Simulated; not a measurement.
# WO2, rutile type, relaxed

Wanted: the geometry at rest of WO2, rutile type (a known structure type filled with other elements, at an estimated volume), relaxing the atoms in a fixed cell, and its electronic structure there.

Program: an electronic-structure code. Level of theory: DFT, PBE, collinear spin, plane waves, PAW. These are calculated values, not measurements.

## Step 1: Geometry

Symmetry: P4_2/mnm, No. 136, tetragonal system. The conventional cell has a = 4.670 Å, b = 4.670 Å, c = 3.070 Å, α = 90.00°, β = 90.00°, γ = 90.00°. W (site symmetry mmm) has 6 O at 2.01 Å as nearest neighbours. Around O (site symmetry m2m) lie 3 W at 2.01 Å.

As a file:

```
W O
1.0
     4.66963    0.00000    0.00000
     0.00000    4.66963    0.00000
     0.00000    0.00000    3.06959
W O
2 4
Direct
  0.00000 0.00000 0.00000
  0.50000 0.50000 0.50000
  0.30400 0.30400 0.00000
  0.69600 0.69600 0.00000
  0.80400 0.19600 0.50000
  0.19600 0.80400 0.50000
```

It starts from an earlier solution of the starting cell (checkpoint.read).

## Step 2: The relaxation

Contents of input.yaml:

```yaml
crystal:
  lattice:
    - [4.66962856, 0.0, 0.0]
    - [0.0, 4.66962856, 0.0]
    - [0.0, 0.0, 3.06958816]
  atoms:
    - { symbol: W, position: [0.0, 0.0, 0.0], spin: 2.0 }
    - { symbol: W, position: [0.5, 0.5, 0.5], spin: 2.0 }
    - { symbol: O, position: [0.304, 0.304, 0.0] }
    - { symbol: O, position: [0.696, 0.696, 0.0] }
    - { symbol: O, position: [0.804, 0.196, 0.5] }
    - { symbol: O, position: [0.196, 0.804, 0.5] }
kpoints:
  mp_grid: { grid: [5, 5, 8], shift: [0, 0, 0] }
magnetization:
  spin_polarized: true
scf:
  occupations: { method: gaussian, width: 0.0119 }
  lower_state_search: "off"
hamiltonian:
  pseudopotentials: { kind: paw }
  xc: pbe
basis:
  ecutwfc: 420
  fft_grid_basis: typed
relax:
  max_steps: 60
output:
  forces: true
  stress: true
  eigenvalues: true
  bader: true
  populations: true
  elf: true
  write_potential: true
  volumetric_format: npy
  dos:
    e_range: [-12, 8]
    de: 0.05
    projected: { site_lists: { O: [O], W: [W] } }
  write_density: true
checkpoint:
  read: saved_state
```

On the command line:

```bash
dft run input.yaml --threads 2 --pin off --max-ram 4096MiB --backend cpu --events-out ev --progress --plain --runs-dir out
```

Log, shortened:

```text
Warning: output.stress: scf.convergence.dr2_threshold = 1e-7 eV (the SCF's general default) is looser than the 6e-10 eV advised for a printed stress (1e-10 eV for each atom of the cell: 6). What an SCF threshold leaves in a stress goes as its square root, and in the free energy as the [...]
Warning: checkpoint.read: basis.xc_grid differs: saved 1, current 2 (points along each axis for each point of the dense box; where the key is left out runs that use forces, runs that use the stress, dielectric runs by a finite field, finite-displacement phonons, runs of [...]
Warning: RAYON_NUM_THREADS=2 ignored (pool sized by the plan → 2); use --threads N
[...]
Pseudopotentials: kind: paw
Pseudopotential: W, paw, valence charge 14, recommended cutoff 420 eV (normal), W.paw
Pseudopotential: O, paw, valence charge 6, recommended cutoff 420 eV (normal), O.paw
Functional definition: PBE
[...]
Crystal: 6 atoms, lattice volume = 66.934 Å³
Basis set: ecut = 420 eV, 1291 PW (Γ), exchange–correlation on 64×64×48 points (8 copies of the dense FFT grid, shifted against one another)
Bands: 34, of which v1, the nominal top of the filled ones, is band 26 counted from 1 (25 counted from 0)
Symmetry: 16 space group operations
Space group: P42/mnm (ITA 136), of the structure as read, at distance tolerance 4.1e-5 Å
Magnetic group: BNS 136.495 (UNI 1155), of the structure as read, at distance tolerance 4.1e-5 Å
k-points: 30 of 200
[...]
Starting moments: Σ|m| = 4 μB on 2 of 6 sites; this step starts from the density that it was given
[...]
SCF iter   1: F=—  HF=-23039.211909 eV  |F-HF|=—  |Δ(HF+E_count)|=         —  Δρ=2.95e-3 (↑2.95e-3 ↓2.69e-3)  dr2=4.17e-3  dr2_m=1.05e-3  M=0.092 μB ∫|m|=0.095 μB  β_m=0.30  ethr=8.09e-6  ⟨swp⟩=2.3  Hψ=12121  notcnv=0
[...]
spin=Collinear: Kerker preconditioning applied to the charge; magnetization (m = ρ↑ − ρ↓) channel mixes plain (no charge-response kernel on spin).
[...]
spin-set hold released at iteration 9 (site moments contracting): the magnetisation degrees of freedom join the quasi-Newton model from the next iteration; the mixer history was flushed
[...]
SCF iter  21: F=—  HF=-23039.234748 eV  |F-HF|=—  |Δ(HF+E_count)|=   2.94e-5  Δρ=3.88e-4 (↑3.04e-4 ↓3.88e-4)  dr2=9.65e-6  dr2_m=7.00e-5  M=0.270 μB ∫|m|=0.277 μB  β_m=0.92  ethr=4.57e-10  ⟨swp⟩=2.5  Hψ=3948  notcnv=0
```

Caution: the run may have ended on a state that is not the lowest.

## Step 3: More of the same log

The log, continued, shortened:

```text
SCF iter  22: F=—  HF=-23039.234783 eV  |F-HF|=—  |Δ(HF+E_count)|=   3.43e-5  Δρ=3.45e-4 (↑2.70e-4 ↓3.45e-4)  dr2=7.80e-6  dr2_m=5.51e-5  M=0.273 μB ∫|m|=0.280 μB  β_m=0.96  ethr=4.57e-10  ⟨swp⟩=3.0  Hψ=4153  notcnv=0
[...]
iteration 46: the SCF's residuals had fallen too slowly under its mixing. It goes on by minimising its free energy, and can end on another state than longer mixing would; under `scf.algorithm: density_mixing` no SCF does so, but by `scf.convergence.dm_fallback`
[...]
relax step   1: F+E_penalty+E_count = -23039.24175244 eV  Δ(F+E_penalty+E_count) = +0.000e0 eV  max|allowed force component| = 1.024e0 eV/Å  Δτ_max = 0.0000 Å  (52 SCF iters, accepted)
[...]
spin=Collinear: Resta preconditioning applied to the charge; magnetization (m = ρ↑ − ρ↓) channel mixes plain (no charge-response kernel on spin).
[...]
spin=Collinear: Kerker preconditioning applied to the charge; magnetization (m = ρ↑ − ρ↓) channel mixes plain (no charge-response kernel on spin).
[...]
SCF iter   9: F=-23039.382208 eV  HF=-23039.382208 eV  |F-HF|=2.57e-7  |Δ(HF+E_count)|=   2.03e-8  Δρ=2.68e-5 (↑2.65e-5 ↓2.68e-5)  dr2=9.74e-8  dr2_m=4.01e-7  M=0.504 μB ∫|m|=0.521 μB  β_m=1.00  ethr=2.21e-10  ⟨swp⟩=7.9  Hψ=14299  notcnv=0
```

## Step 4: More of the same log

The log, continued, shortened:

```text
SCF iter  10: F=-23039.382208 eV  HF=-23039.382208 eV  |F-HF|=6.96e-9  |Δ(HF+E_count)|=   7.20e-7  Δρ=5.25e-6 (↑5.12e-6 ↓5.25e-6)  dr2=7.44e-9  dr2_m=1.43e-8  M=0.501 μB ∫|m|=0.519 μB  ethr=1.87e-10  ⟨swp⟩=7.7  Hψ=14299  notcnv=0
[...]
relax step   2: F+E_penalty+E_count = -23039.38220824 eV  Δ(F+E_penalty+E_count) = -1.405e-1 eV  max|allowed force component| = 3.632e-1 eV/Å  Δτ_max = 0.0358 Å  (10 SCF iters, dr2 threshold 6.55e-5 eV, accepted)
[...]
relax step   4: F+E_penalty+E_count = -23039.40522349 eV  Δ(F+E_penalty+E_count) = -1.477e-4 eV  max|allowed force component| = 1.114e-2 eV/Å  Δτ_max = 0.0022 Å  (7 SCF iters, accepted)
[...]
relax step   5: F+E_penalty+E_count = -23039.40523969 eV  Δ(F+E_penalty+E_count) = -1.620e-5 eV  max|allowed force component| = 2.963e-5 eV/Å  Δτ_max = 0.0005 Å  (5 SCF iters, accepted)
SCF converged after 5 iterations
[...]
    - { symbol: O, position: [0.7046088523071308, 0.7046088523071308, 0.0] }
    - { symbol: O, position: [0.795391147692869, 0.2046088523071309, 0.49999999999999994] }
    - { symbol: O, position: [0.2046088523071309, 0.795391147692869, 0.49999999999999994] }
--- Löwdin populations: 6 sites ---
  site symbol       q [e]    m [muB]
     0      W     12.6347     0.2852
     1      W     12.6347     0.2852
     2      O      6.6326     0.0026
     3      O      6.6326     0.0026
     4      O      6.6326     0.0026
     5      O      6.6326     0.0026
  spilling = 0.003849 (of n_electrons = 52.000000)
--- Bader charges: 6 sites ---
  site symbol  charge [e]  shift [e]    m [muB]
     0      W      2.3662     0.0014     0.2533
     1      W      2.3662     0.0014     0.2533
     2      O     -1.1831     0.0007     0.0205
     3      O     -1.1831     0.0007     0.0205
     4      O     -1.1831     0.0007     0.0205
     5      O     -1.1831     0.0007     0.0205
  estimated error of the sums over rays = 3.2e-4 e
```

Wall time 2.8 min (2 threads of Arm Neoverse N1, shared host); peak memory 0.59 GiB.

Relaxation path:

```csv
step,energy from step 1 (eV/cell),largest force component (eV/Å)
1,0.0000,1.0240
2,-0.1405,0.3632
3,-0.1633,0.0353
4,-0.1635,0.0111
5,-0.1635,0.0000
```

Step 1 is the start.

The largest move, 0.06 Å, is shared by several atoms, O5 among them.

## Step 5: States by energy

Counts of states in windows (eV from the Fermi level; tetrahedra), total and projected:

```csv
from,to,total,O p,W d
-4.5,-4.0,1.12,1.09,0.02
-4.0,-3.5,0.17,0.17,0.00
-3.5,-3.0,0.00,0.00,0.00
-3.0,-2.5,0.00,0.00,0.00
-2.5,-2.0,0.00,0.00,0.00
-2.0,-1.5,0.00,0.00,0.00
-1.5,-1.0,0.32,0.04,0.27
-1.0,-0.5,1.77,0.21,1.51
-0.5,0.0,1.92,0.23,1.63
0.0,0.5,2.11,0.31,1.75
0.5,1.0,2.20,0.35,1.80
1.0,1.5,1.88,0.39,1.44
1.5,2.0,1.35,0.40,0.89
2.0,2.5,0.33,0.11,0.21
2.5,3.0,0.12,0.04,0.06
```

## Step 6: Who holds the electrons, and the spin

Gathered by element (positive charge: electrons given up): Löwdin charges also hold the electrons that the projection spills.

```csv
element,atoms,Bader charge (e),Bader volume (Å³),Löwdin charge (e),"Bader moment, size (μB)"
W,2,+2.37,11.1,+1.36,0.25
O,4,-1.18,11.2,-0.63,0.02
```

Löwdin charges rest on a small set of atomic orbitals that misses 0.4 % of the electrons, so they need not add up to the cell's charge and can differ from Bader's even in sign.

## Step 7: Real-space fields

Maps in the plane spanned by a and b at height 0.000 along c (axes of the input's cell), one cell: a runs left to right (14 points from zero), b bottom to top (14 points), 90° apart. Inside the augmentation spheres the fields are the smooth ones.

Valence density. Ten steps from '0' (0.04 e/Å³) to '9' (7.65 e/Å³), finer at the low end (step k begins (100^(k/10) - 1)/99 of the way up):
```
99742000123479
87531001356557
44321012589754
22110013699963
10000123689852
00011223466531
00123333333210
01356643221100
12589863210000
23699963100112
44579852101234
87556531001357
99743210002479
89842100012489
```

ELF. Ten even steps from '0' (0.01) to '9' (0.83):
```
58831000254267
88521002799626
33210005998962
11100016962894
10000014986995
00001112699972
00256421246520
02799962111000
15996894100000
14982696100011
32698995000123
86269972001258
57624520001388
05831100011385
```

Atoms within 0.2 Å of the plane, in fractions of a and b: W at (0.00, 1.00), O at (0.30, 0.30), O at (0.70, 0.70).

## Step 8: Summary of results

| quantity | value |
| --- | --- |
| moves | 4 |
| energy gained | 27.2 meV/atom |
| largest move | 0.06 Å (O) |
| space group (0.01 Å), before / after | P4_2/mnm / P4_2/mnm |
| pressure left in the fixed cell | 7.5 GPa |
| character | metal |
| density of states, mean within 0.25 eV of the Fermi level | 3.8 per eV per cell |
| Bader charges | W +2.37, O -1.18 e |

In words: In the fixed cell the largest move of an atom is 0.06 Å; the energy fell by 27.2 meV per atom. The fixed cell still holds a mean pressure of 7.5 GPa, from stresses of opposite sign along its axes, so its shape would change if let free. The run held to 16 symmetry operations, so a lower structure without them is not ruled out. It is a metal; within 0.25 eV of the Fermi level the density of states averages 3.8 per eV per cell, mostly W d (84 %) and O p (14 %). W loses most charge (+2.37 e on average) and O gains most (-1.18 e).

Caveats: the SCF threshold is loose for a stress.
